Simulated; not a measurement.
# Au-Re-Re-Au stack of (111) layers: electron–phonon coupling and resistivity, part 2 of 5

Wanted: the electron–phonon coupling λ, α²F(ω) and the phonon-limited resistivity of Au-Re-Re-Au stack of (111) layers, on meshes from cheap to dear.

DFT PBE, scalar-relativistic, plane waves, PAW; PAW set soft_1.

So far: Starting point; Rough relaxation; Relaxing cell and atoms.

## Step 4: Relaxing tightly for phonons

Phonons are second derivatives about the minimum, so the remaining forces must be small: the thresholds are tightened.

File input.yaml:

```yaml
crystal:
  lattice:
    - [2.7879591992, -2.9268e-06, 0.0]
    - [-1.3939770649, 2.4144449546, 0.0]
    - [0.0, 0.0, 37.2713395577]
  atoms:
    - { symbol: Au, position: [0.0, 0.0, 0.1427121438] }
    - { symbol: Re, position: [0.3333333333, 0.6666666667, 0.2102744703] }
    - { symbol: Re, position: [0.6666666667, 0.3333333333, 0.2655782952] }
    - { symbol: Au, position: [0.0, 0.0, 0.3331406216] }
  periodic: [true, true, false]
kpoints:
  mp_grid: { grid: [12, 12, 1] }
hamiltonian:
  xc: pbe
  pseudopotentials: { kind: paw, paw: { folder: soft_1 } }
scf:
  occupations: { method: methfessel_paxton, width: 0.2 }
output:
  forces: true
  stress: true
  eigenvalues: true
relax:
  adjacent_minimum: "off"
  f_tol: 0.001
  max_steps: 60
  cell: { stress_2d_tol: 0.002 }
```

On the command line:

```bash
> dft run input.yaml --threads 4 --pin off --max-ram 12288MiB --backend cpu --events-out ev --progress --plain --runs-dir out
```

Numbers of over 12 decimals in the logs are rounded to 6 here.

What it wrote:

```text
[the first part of the log is left out]
  E_vpaw       = -1094.889851  (= ΣTr[D̂ρ^β])
  E_aug_tail   = 0.003294  (compensation charges beyond the density's cutoff)
  E_ewald      = 181795.667484
  E_smearing   = 0.009060  (= −TS)
  E_closure    = -0.000000  (closes the sum)
  Σ components = -48039.738546   (vs F -48039.738546, Δ=0.00e0)
--- Forces (eV/Å), atoms counted from 1 ---
  atom   1  Au     0.00000000    -0.00000000    -0.00010902
  atom   2  Re     0.00000000     0.00000000     0.00025023
[...]
0.000000       0.000000      -0.000000
  P = ½ c Tr σ = -0.0009 N/m
--- Band table (eV; the first three rows and the last of 19) ---
[...]
--- Relaxed structure (4 steps of the walk, 3 accepted, 1 SCFs on fresh bases) ---
[...]
cell:  # Å, volume = 250.8022 Å³
    - [2.787487, -2.9263142536805844e-6, 0]
    - [-1.393741, 2.414036, 0]
    - [0, 0, 37.2713395577]
  atoms:
    - { symbol: Au, position: [0, 0, 0.142720] }
    - { symbol: Re, position: [0.333333, 0.666667, 0.210272] }
    - { symbol: Re, position: [0.666667, 0.333333, 0.265581] }
    - { symbol: Au, position: [0, 0, 0.333133] }
```

Elapsed: 18 s, on 4 threads of Arm Neoverse V2, shared host; peak memory 0.71 GiB; 71 s of CPU time.

Little changed from the start: no atom moved by 0.005 Å and no cell edge by 0.1 %.

## Step 5: Phonons by linear response: q 2×2×1, k 6×6×1

Couplings are defined for a stable lattice alone, so phonons come first.

File input.yaml:

```yaml
crystal:
  lattice:
    - [2.7874872313, -2.9263e-06, 0.0]
    - [-1.3937410814, 2.4140362182, 0.0]
    - [0.0, 0.0, 37.2713395577]
  atoms:
    - { symbol: Au, position: [0.0, 0.0, 0.1427196528] }
    - { symbol: Re, position: [0.3333333333, 0.6666666667, 0.2102716631] }
    - { symbol: Re, position: [0.6666666667, 0.3333333333, 0.2655811024] }
    - { symbol: Au, position: [0.0, 0.0, 0.3331331126] }
  periodic: [true, true, false]
kpoints:
  mp_grid: { grid: [6, 6, 1] }
hamiltonian:
  xc: pbe
  pseudopotentials: { kind: paw, paw: { folder: soft_1 } }
scf:
  occupations: { method: methfessel_paxton, width: 0.2 }
output:
  eigenvalues: true
phonons:
  method: dfpt
  qmesh: [2, 2, 1]
  temperatures: { t_max: 1000, t_step: 50 }
  qpath:
    path:
      - [0.0, 0.0, 0.0]
      - [0.5, 0.0, 0.0]
      - [0.33333333, 0.33333333, 0.0]
      - [0.0, 0.0, 0.0]
    npoints: 10
```

What it wrote:

```text
Warning: crystal.symmetry: narrowed to the stabiliser of the run's FFT grids — unitary ops 12 → 6. A phonons.method: dfpt run fills in the rows of the dynamical matrix that it does not solve by its symmetry operations, which is exact only for operations that map its FFT grids onto themselves: filled in by any other, the frequencies could depend on the order in which like atoms are typed, or, by more than the grids' own error, on where the crystal sits among the grids' points. Excluded: 6 operations. The run can therefore solve more perturbations, solve them on more k-points, or both, and cost more. [rest of the remark cut]
[...]
Crystal: 4 atoms, lattice volume = 250.802 Å³
Basis set: ecut = 420 eV, 4961 PW (Γ), exchange–correlation on 40×40×500 points (8 copies of the dense FFT grid, shifted against one another)
Bands: 41, of which v1, the nominal top of the filled ones, is band 34 counted from 1 (33 counted from 0)
Symmetry: 12 space group operations
k-points: 7 of 36 (irreducible under 6 space group operations, time reversal used)
[...]
SCF iter   1: F=—  HF=-48044.349540 eV  |F-HF|=—  |Δ(HF+E_count)|=         —  Δρ=6.33e-2  dr2=6.81e1  ethr=3.10e-3  ⟨swp⟩=14.9  Hψ=2138  notcnv=0
[...]
SCF iter  15: F=-48039.780865 eV  HF=-48039.780865 eV  |F-HF|=2.18e-11  |Δ(HF+E_count)|=  6.77e-10  S|Δr|=    0.00e0  Δρ=4.10e-8  dr2=3.60e-12  ethr=1.00e-12  ⟨swp⟩=22.0  Hψ=2835  notcnv=0
SCF 1 converged in 15 iterations: F = -48039.780865 eV  dr2 = 3.60e-12
[...]
phonons: the bands overlap, so this run is a metal and interpolates without the dipole-dipole term. If the crystal is really an insulator or semiconductor, its LO-TO splitting is missing
NSCF: frozen V_eff on 7 k-points
WARN: eigensolver did not converge (k=1): 1 band(s) unlocked after 2 eigensolves, warm-restarted (20 sweeps on the last) at ethr=2.77e-12 eV (storage-precision floor; scheduled 1.00e-12 eV) (lowest unlocked band 40, counted from 0; max residual 2.80e-5 eV among the unlocked bands, 2.80e-5 eV over every band; other slots of this pass that fall short are told together in one closing line; warning suppressed until the next SCF loop or pass starts)
WARN: eigensolver did not converge in 2 slots of this pass, the one above among them; of largest residual over every band (k=1): 1 band(s) unlocked (lowest unlocked band 40, counted from 0; max residual 2.80e-5 eV among the unlocked bands, 2.80e-5 eV over every band); of lowest unlocked band (k=1): band 40
[...]
DFPT response loops at q = (0, 0, 0) (fractional): preconditioner auto → none (partly filled bands, converged f_vac=0.707); β = 0.50; Broyden in place of MSR1
[...]
SCF converged after 15 iterations
Stability not checked: this state was not tested for a lower state beside it, because cold or Methfessel-Paxton smearing, or corrected tetrahedra, fill the levels in a way that the test cannot read (fill_not_monotonic; see scf.lower_state_search)
Free energy (F): -48039.780865 eV
[...]
Internal energy: -48039.787851 eV  (E = F + TS)
E sigma→0 (E₀):  -48039.782611 eV
Entropy (-TS):   0.006987 eV (1.747 meV/atom)
Fermi energy:    -4.853356 eV
Step filling:    the computed levels leave a gap of 0.2446 eV = 1.2 smearing widths at the electron count; against every level under it full and every level over it empty, smearing changes F+E_penalty+E_count by +5.789 meV and its σ→0 estimate by +4.043 meV
[...]
--- Band table (eV; the first three rows and the last of 7) ---
  k-point 0: bands = [... 30 lower, -6.2439, -6.2439, -6.0544, -5.9265, -5.9265, -5.8967, -4.5247, -3.3235, ... 3 higher]
  k-point 1: bands = [... 30 lower, -7.0886, -6.6084, -5.8817, -5.5860, -5.2066, -4.9620, -4.4126, -3.4135, ... 3 higher]
  k-point 2: bands = [... 30 lower, -7.3498, -6.1009, -5.4777, -5.3828, -4.7173, -2.9999, -2.6658, -1.9187, ... 3 higher]
  k-point 6: bands = [... 30 lower, -6.0256, -6.0256, -5.6676, -3.3229, -2.2649, -2.2649, -0.8284, -0.1555, ... 3 higher]
--- Phonons (Γ-DFPT): 8 representative perturbations + reference (Σ response iterations 43) ---
  ASR residual: 2.967e-4 → 0.000e0 eV/Å²; symmetrization residual: 3.443e-4 eV/Å²
  The last average, over the group as it would stand without the narrowing to the FFT grids, took up to 3.461e-5 eV/Å² of the zone centre's force constants
  ASR residual per site (eV/Å²): 9.35e-5 2.97e-4 2.62e-4 2.70e-5
  Γ frequencies (cm⁻¹): 0.00 0.00 0.00 26.06 26.06 36.89 36.89 69.50 96.65 129.49 129.49 236.94
--- Phonons (arbitrary-q DFPT): 2 irreducible q on the 2×2×1 mesh ---
  q = [0.0000, 0.0000, 0.0000] (star 1, of the zone-centre solve; hermiticity 1.70e-5, symmetrization 8.27e-6, taken by the last average 1.66e-6): -0.00 -0.00 0.00 26.06 26.06 36.89 36.89 69.50 96.65 129.49 129.49 236.94
  q = [0.0000, -0.5000, 0.0000] (star 3, 12 solved perturbations in 212 linear systems a pass and spin channel, the states on 20 of 36 k-point pairs; hermiticity 1.53e-5, symmetrization 1.20e-5, taken by the last average 1.97e-6): 60.34 65.30 85.31 86.97 95.37 121.41 126.95 146.63 169.79 170.34 186.30 186.63
  sum rule: each row above includes the acoustic sum rule's correction from the zone centre's row sums; it moved no ω² by more than (0.66 cm⁻¹)²
  mesh force constants: q→R imaginary residual 6.86e-18; ASR residual 2.967e-4 → 0.000e0 eV/Å²; symmetrization residual 1.421e-14 eV/Å²
  interpolated dispersion: 31 rows × 12 modes
  density of states and harmonic sums: on the 26×26×1 q-mesh, interpolated from the force constants of a 2×2×1 supercell (no non-analytic term)
  largest difference from the sums on the solved wave vectors: F 1.11e-1 eV, S 1.76e-4 and C_V 6.42e-5 eV/K
  zero-point energy: 0.085934 eV/cell   skipped modes (ω ≤ 0): 3   left out of the sums: 3.70e-4 of the cell's modes: C_V's classical limit lies that fraction below 3 k_B per atom; for a crystal, a wire or a layer, F and S can be off by more, and a phonons.interpolated_qmesh denser along its periods is the remedy for the sampling
```

The job ended after 2 min (4 threads; peak memory 1.1 GiB; 7.5 min of CPU time).

This step gave:

| Quantity | Value |
| --- | --- |
| zero point energy | 0.08593 eV/cell |
| share of imaginary modes in the plain interpolation between solved wavevectors | 0 |
| highest frequency, solved or plainly interpolated | 236.9 cm⁻¹ |

Solved on the 2×2×1 mesh alone; all other wavevectors are interpolated. The phonon branches at the labelled points (cm⁻¹):

```csv
point,branch 1,branch 2,branch 3,branch 4,branch 9,branch 10,branch 11,branch 12
Γ,0,0,0,26,97,130,130,237
halfway,52,61,64,64,124,129,162,211
M,60,65,85,87,170,170,186,187
halfway,61,65,108,109,163,164,181,181
K,61,65,123,123,144,165,171,171
halfway,56,64,79,79,132,139,164,204
Γ,0,0,0,26,97,130,130,237
```

Among the solved wavevectors the lowest mode, translations apart, is 26.1 cm⁻¹, so these are real on this k mesh.

(Part 2 of 5 ends here.)

[Logs are printed without paths, hosts, clocks, repeated set-up lines and the standing remarks that a program may print on its own settings, such as how far it seeks lower states.]

[Hosts, paths, dates, database ids (printed as entryN), source tags and the programs' standing remarks are cut or masked in the printed files.]
